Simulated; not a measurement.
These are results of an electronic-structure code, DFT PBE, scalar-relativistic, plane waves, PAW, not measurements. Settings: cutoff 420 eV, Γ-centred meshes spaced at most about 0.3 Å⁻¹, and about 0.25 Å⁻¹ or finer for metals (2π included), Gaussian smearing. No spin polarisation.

The zero of energy is the elements' standard structures at the same level; no fitted shifts are applied.

Temperature and zero-point effects are left out. Larger cells and other orderings weren't all tried, so the list isn't exhaustive. The reference form of C is held partly by dispersion forces, which this level lacks.

A search for ZrTi3C2 gave 6 distinct relaxed structures. Coordination counts C atoms around Ti and Zr (those within 1.25 times the shortest such distance or 1.15 times the sum of covalent radii, 1.27 where that leaves under three; the shortest distance is added where it exceeds 1.18 times the sum of covalent radii; a slash parts the counts of unlike sites). Cells relaxed within their symmetry can be saddle points.

Question: What is the best candidate for ZrTi3C2?

Answer: The one with space group P4/mmm (No. 123), reached from: random cell. It has a = 4.322 Å, c = 4.464 Å, 13.9 Å³/atom, no gap on the mesh. Zr is surrounded by 2 C at 2.23 Å and 12 Ti at 3.06–3.11 Å; Ti on a site of symmetry mmm is surrounded by 4 C at 2.16 Å, 8 Ti at 3.06–3.11 Å and 4 Zr at 3.11 Å; around Ti on a site of symmetry 4/mmm lie 2 C at 2.23 Å, 4 Zr at 3.06 Å and 8 Ti at 3.11 Å; around C on its first site lie 4 Ti at 2.16 Å and 2 Zr at 2.23 Å; 1 more site not described. Its energy over the elements is −0.45 eV/atom. A negative formation energy is needed for stability but isn't enough: competing phases decide. An observed structure of this formula, if there is one, may be missing.

```yaml
crystal:
  lattice:
    - [4.32226, 0.00000, 0.00000]
    - [0.00000, 4.32226, 0.00000]
    - [0.00000, 0.00000, 4.46440]
  atoms:
    - { symbol: Zr, position: [0.00000, 0.00000, 0.00000] }
    - { symbol: Ti, position: [0.00000, 0.50000, 0.50000] }
    - { symbol: Ti, position: [0.50000, 0.00000, 0.50000] }
    - { symbol: Ti, position: [0.50000, 0.50000, 0.00000] }
    - { symbol: C, position: [0.00000, 0.00000, 0.50000] }
    - { symbol: C, position: [0.50000, 0.50000, 0.50000] }
```

Question: How much higher is the Cmmm structure with 14.1 Å³/atom and coordination Zr 8 from 3.2 Å, Ti 4 (reached from: ErGa2Cu3 type (Cmmm))?

Answer: 0.66 eV/atom. It has no gap on its mesh.

Question: How much higher is the P4/mmm structure with 15.2 Å³/atom and coordination Zr 8 from 3.5 Å, Ti 2/4 (reached from: random cell)?

Answer: 0.35 eV/atom. It has no gap on its mesh. It holds C–C pairs (shortest 1.37 Å).
